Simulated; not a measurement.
Wanted: the native input for a run.

- Task: single point
- Functional: PBE
- Potentials or basis: built-in PAW
- Cutoff: 420 eV (not typed: the program's choice for these potentials)
- k mesh: 6 × 6 × 6
- Occupations: fermi-dirac, width 0.05 eV
- Spin: collinear spin, ferromagnetic start
- Starting moments: [5.5, 0.0, 0.0] μB

The system is MnI2.

```
CELL_PARAMETERS angstrom
0.00000 3.63109 3.63109
3.63109 0.00000 3.63109
3.63109 3.63109 0.00000
ATOMIC_POSITIONS crystal
Mn 0.00000 0.00000 0.00000
I 0.25000 0.25000 0.25000
I 0.75000 0.75000 0.75000
```

The cell comes from a database or a generator and needn't be the stable form of this composition.

The input as run:

input.yaml

```yaml
crystal:
  lattice:
    - [0.0, 3.63109312, 3.63109312]
    - [3.63109312, 0.0, 3.63109312]
    - [3.63109312, 3.63109312, 0.0]
  atoms:
    - { symbol: Mn, position: [0.0, 0.0, 0.0], spin: 5.5 }
    - { symbol: I, position: [0.25, 0.25, 0.25] }
    - { symbol: I, position: [0.75, 0.75, 0.75] }
hamiltonian:
  xc: pbe
  pseudopotentials: { kind: paw }
magnetization:
  spin_polarized: true
kpoints:
  mp_grid: { grid: [6, 6, 6] }
scf:
  occupations: { method: fermi_dirac, width: 0.05 }
output:
  forces: true
  stress: true
  eigenvalues: true
```

Potentials or basis: built-in PAW.

Launch:

```console
$ dft run input.yaml --threads 2 --pin off --max-ram 5120MiB --backend cpu --events-out ev --progress --plain --runs-dir out
```

Results of the run:

```
Pressure               : 2.1 GPa
Band gap on the k mesh : 0.42 eV, direct
Net moment             : 5.00 μB per cell
Absolute moment        : 5.00 μB per cell
Site moments           : Mn +4.53; I +0.13 μB
```

Caveat: spin-orbit coupling is left out, which moves the levels of the heavy elements.

Run time: 5.2 s on 2 threads of Arm Neoverse V1, on a shared host, peak memory 0.42 GiB.
